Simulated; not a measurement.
Level of theory: DFT PBE, scalar-relativistic, plane waves, PAW. All cells share a 420 eV cutoff and Γ-centred k meshes spaced at most about 0.3 Å⁻¹ (about 0.25 or finer for metals, 2π included). Spin is collinear.

Each guess is relaxed in cell and atoms at zero pressure, on a coarse mesh first where it starts far from rest and then on a converged one. The steps can't lower the symmetry of the start, but it can rise. Energies are static (0 K, no zero-point motion).

Two unrelaxed guesses for Zr₂Br₃Cl:

A.

```xyz
6
Lattice="6.3888 0.0000 0.0000 -3.1944 5.5328 0.0000 0.0000 0.0000 5.2357" Properties=species:S:1:pos:R:3 pbc="T T T"
Zr    0.0000    3.6886    3.6538
Zr    3.1944    1.8443    1.5819
Br   -1.5972    2.7664    0.0000
Br    3.1944    0.0000    0.0000
Br    1.5972    2.7664    0.0000
Cl    0.0000    0.0000    2.6178
```

B.

```xyz
6
Lattice="4.4504 0.0000 0.0000 -2.2252 3.8541 0.0000 0.0000 0.0000 10.4037" Properties=species:S:1:pos:R:3 pbc="T T T"
Zr    0.0000    2.5694    0.0000
Zr    2.2252    1.2847    5.2018
Br    2.2252    1.2847    8.3177
Br    2.2252    1.2847    2.0859
Br    0.0000    2.5694    5.2018
Cl    0.0000    0.0000    0.0000
```

Question: Do they relax into the same structure? If not, which is lower?

Answer: No. B ends lower, by 166 meV/atom. A: P-3m1 at 30.8 Å³/atom → P6/mmm at 25.9 Å³/atom; B: P-6m2 at 29.7 Å³/atom → P-6m2 at 28.6 Å³/atom. Counting Br or Cl atoms around Zr (for each partner element, those within 1.25 times its shortest distance or 1.15 times the sum of covalent radii, where it is the nearest in units of that sum or under 1.3; a plus sign parts groups by distance over the sum of covalent radii; a slash parts the counts of unlike sites), the end of A has Zr 6 and the end of B has Zr 5/3+6. End of A. Conventional cell: a = 6.474 Å, c = 4.287 Å. Zr is surrounded by 6 Br at 2.84 Å, 3 Cl at 3.74 Å and 3 Zr at 3.74 Å; Br has 4 Zr at 2.84 Å, 4 Br at 3.24 Å and 4 Cl at 3.88 Å; Cl has 6 Zr at 3.74 Å, 12 Br at 3.88 Å and 2 Cl at 4.29 Å. End of B. Conventional cell: a = 4.566 Å, c = 9.517 Å. Around Zr on its first site lie 3 Cl at 2.64 Å and 6 Br at 3.35 Å; around Br on a site of symmetry 3m lie 1 Zr at 2.70 Å, 3 Zr at 3.35 Å and 3 Cl at 3.35 Å; Cl is surrounded by 3 Zr at 2.64 Å and 6 Br at 3.35 Å; 2 more sites not described.

Ends held by symmetry can be saddle points. Another magnetic order may lie lower.
